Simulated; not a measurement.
**What a trial cell of CuPd relaxes into**

Theory: DFT PBE, scalar-relativistic, plane waves, PAW. Cutoff 420 eV, Γ-centred k mesh, Gaussian smearing, no spin polarisation in the final step.

The start puts CuPd on the sites of a reported LiPd cell (P-6m2, No. 187), with Cu in place of Li, at a guessed volume.

```xyz
2
Lattice="2.7640 0.0000 0.0000 -1.3820 2.3937 0.0000 0.0000 0.0000 4.1444" Properties=species:S:1:pos:R:3 pbc="T T T"
Cu    1.3820    0.7979    0.0000
Pd    0.0000    0.0000    2.0722
```

Cell and atoms relax at zero pressure; the relaxation can't lower the symmetry of the start.

The zero of energy is the elements' standard structures at the same level; no fitted shifts are applied.

(1) Which crystal results?

(2) What are its volume, energy, density and gap?

## Answers

(1) It keeps P-6m2 (No. 187). Conventional cell: a = 2.725 Å, c = 4.311 Å. Cu is coordinated by 6 Pd at 2.67 Å and 6 Cu at 2.72 Å; Pd is coordinated by 6 Cu at 2.67 Å and 6 Pd at 2.72 Å.

Space group P-6m2 (No. 187). a = 2.725 Å, b = 2.725 Å, c = 4.311 Å, α = 90.00°, β = 90.00°, γ = 120.00°
```json
{"atom": "Cu", "site": "1e", "symmetry": "-6m2", "x": "0.6667", "y": "0.3333", "z": "0.0000"}
{"atom": "Pd", "site": "1b", "symmetry": "-6m2", "x": "0.0000", "y": "0.0000", "z": "0.5000"}
```

(2) The volume per atom is 13.86 Å³, the density is 10.18 g/cm³ and the energy over the elements is -0.07 eV/atom. The gap on the 24×24×14 mesh is 0 eV (a metal).

The final run used a 24×24×14 mesh on its 2-atom cell and 0.10 eV smearing. For metals, differences of a few meV/atom aren't resolved. Symmetry constrained the relaxation, so the result can be a saddle point.

Cost: 2 runs of about 2.9 core-minutes in all, on Arm Neoverse V2 (shared hosts).